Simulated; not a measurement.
input.yaml

```yaml
crystal:
  lattice:
    - [-3.9151259445, 3.8791549293, 1.5863927124]
    - [3.8791549293, -3.9151259445, 1.5863927124]
    - [2.1473601006, 2.1473601006, -1.6522736925]
  atoms:
    - { symbol: Tl, position: [0.9987959184, 0.0012040816, 0.0] }
    - { symbol: Tl, position: [0.7512040816, 0.2487959184, 0.5] }
hamiltonian:
  xc: pbesol
  pseudopotentials:
    kind: paw
    paw:
      Tl: "pseudopotentials/Tl.paw"
basis:
  ecutwfc: 420
  fft_grid_basis: typed
kpoints:
  mp_grid: { grid: [13, 13, 11], shift: [0, 0, 0] }
magnetization:
  spin_polarized: false
scf:
  occupations: { method: fermi_dirac, width: 0.1 }
  lower_state_search: "off"
output:
  stress: true
  write_density: true
  write_potential: true
  elf: true
  volumetric_format: npy
```

Output

```
Warning: the record states the generating functional pbe (its physics header spells it `PBE`), which answers neither for hamiltonian.xc's functional nor for the pbesol family's — results may be inconsistent (PPs are generated against a specific XC)
Engine: dft, aarch64-unknown-linux-gnu
Pseudopotentials: kind: paw
Pseudopotential: Tl, paw, valence charge 13, recommended cutoff 420 eV (normal) 
Functional definition: PBEsol
  exchange = pbesol_x
  correlation = pbesol_c
Crystal: 2 atoms, lattice volume = 52.640 Å³
Basis set: ecut = 420 eV, 1045 PW (Γ)
Bands: 17, of which v1, the nominal top of the filled ones, is band 13 counted from 1 (12 counted from 0)
Symmetry: 4 space group operations
Space group: C2/c (ITA 15), of the structure as read, at distance tolerance 3.7e-5 Å
k-points: 504 of 1859
Non-local potential: Tl, projectors of the file, l = 0: 2, l = 1: 2, l = 2: 2, l = 3: 1
PAW form: soft (Blöchl's): semilocal exchange-correlation on the pseudo side does not see the compensation charge
PAW frozen core: Tl, regenerated for the run's functional, and the local potential with it (the file was generated under x = pbe(κ = 0.804, μ = 0.2195149727645171), c = pbe(β = 0.06672455060314922))
PAW one-centre angular grid: Tl, 590 points (default); XC on 64 Gauss nodes
Initial density: superposition of atomic densities (neutral atoms: chi_scale 0, normalization atom), corrected by the library's trained network
Initial wavefunctions: pseudopotential atomic-orbital guess
Functional: x = pbesol(κ = 0.804, μ = 0.12345679012345678), c = pbesol(β = 0.046)
SCF iter   1: F=—  HF=-22591.272118 eV  |F-HF|=—  |Δ(HF+E_count)|=         —  Δρ=2.80e-3  dr2=4.89e-3  ethr=1.77e-3  ⟨swp⟩=5.5  Hψ=42402  notcnv=0
SCF iter   2: F=—  HF=-22591.268535 eV  |F-HF|=—  |Δ(HF+E_count)|=   3.58e-3  Δρ=1.18e-3  dr2=1.01e-3  ethr=1.88e-5  ⟨swp⟩=2.5  Hψ=18990  notcnv=0
SCF iter   3: F=—  HF=-22591.268160 eV  |F-HF|=—  |Δ(HF+E_count)|=   3.75e-4  Δρ=3.22e-4  dr2=5.53e-5  ethr=3.90e-6  ⟨swp⟩=2.0  Hψ=13728  notcnv=0
SCF iter   4: F=—  HF=-22591.268156 eV  |F-HF|=—  |Δ(HF+E_count)|=   4.67e-6  Δρ=6.74e-5  dr2=1.76e-6  ethr=2.13e-7  ⟨swp⟩=2.7  Hψ=15278  notcnv=0
iter 5 did not close the SCF: its close was put off for the readings that it lacked (scf_convergence_deferred on its scf_iter line)
SCF iter   5: F=-22591.268156 eV  HF=-22591.268156 eV  |F-HF|=2.10e-8  |Δ(HF+E_count)|=   3.75e-8  Δρ=1.45e-5  dr2=9.63e-8  ethr=6.79e-9  ⟨swp⟩=2.2  Hψ=15256  notcnv=0
SCF iter   6: F=-22591.268156 eV  HF=-22591.268156 eV  |F-HF|=4.24e-9  |Δ(HF+E_count)|=   1.09e-8  Δρ=3.21e-6  dr2=1.10e-8  ethr=3.71e-10  ⟨swp⟩=5.5  Hψ=53205  notcnv=0
SCF 1 converged in 6 iterations: F = -22591.268156 eV  dr2 = 1.10e-8
SCF converged after 6 iterations
Free energy (F): -22591.268156 eV
Harris-Foulkes:  -22591.268156 eV  (|F-HF|=4.24e-9)
Internal energy: -22591.234877 eV  (E = F + TS)
E sigma→0 (E₀):  -22591.251516 eV
Entropy (-TS):   -0.033279 eV (-16.639 meV/atom)
Fermi energy:    11.425941 eV
--- Per-component energies (eV) ---
  E_band       = 41.206647
  E_kinetic    = 669.402569
  E_local      = -1657.523049  (includes V_loc(G=0)·N_el)
  E_nonlocal   = 638.259218
  E_hartree    = 612.439646
  E_xc         = -458.745656
  E_vxc        = -286.047948  (∫ρ·V_xc dr)
  E_paw        = -20035.270475  (= ΣΔE_a)
  E_vpaw       = -547.764449  (= ΣTr[D̂ρ^β])
  E_aug_tail   = 0.000068  (compensation charges beyond the density's cutoff)
  E_ewald      = -2359.873728
  E_core_change = 0.076530  (= ΣΔE_core)
  E_smearing   = -0.033279  (= −TS)
  E_closure    = -0.000000  (closes the sum)
  Σ components = -22591.268156   (vs F -22591.268156, Δ=0.00e0)
--- Stress (GPa, compression-positive) ---
        3.509812      -0.215645       0.143515
       -0.215645       3.509812       0.143515
        0.143515       0.143515       4.365102
  P = ⅓ Tr σ = 3.7949 GPa (37.949 kbar)
--- Band table (eV; the first three rows and the last of 504) ---
  k-point 0: bands = ["-0.5246", "-0.4698", "-0.3878", "-0.1440", "-0.1438", "0.0021", "0.0085", "0.2253", "0.2438", "0.4412", "0.7875", "6.0175", "8.0991", "18.6895", "21.9761", "22.3009", "22.3692"]
  k-point 1: bands = ["-0.4869", "-0.4790", "-0.3909", "-0.1603", "-0.1190", "0.0327", "0.0328", "0.2259", "0.2436", "0.3864", "0.9499", "6.1052", "8.3189", "17.1632", "21.6002", "21.6618", "21.9123"]
  k-point 2: bands = ["-0.5097", "-0.4868", "-0.3040", "-0.2018", "-0.0669", "0.0985", "0.1170", "0.2284", "0.2434", "0.2575", "1.4500", "6.3758", "8.9508", "14.6410", "18.9565", "20.2323", "20.7254"]
  k-point 503: bands = ["-0.6157", "-0.6114", "-0.5603", "-0.5560", "0.1739", "0.1815", "0.3846", "0.4040", "0.4634", "0.4798", "6.0087", "6.3220", "8.6413", "8.9520", "17.0797", "17.4909", "18.5467"]
```

Time and hardware: the PBEsol equation of state behind this (2 atoms in its input) took 16 s on 2 threads of Arm Neoverse V1. The host was shared, so the time is rough. The program was a development build.
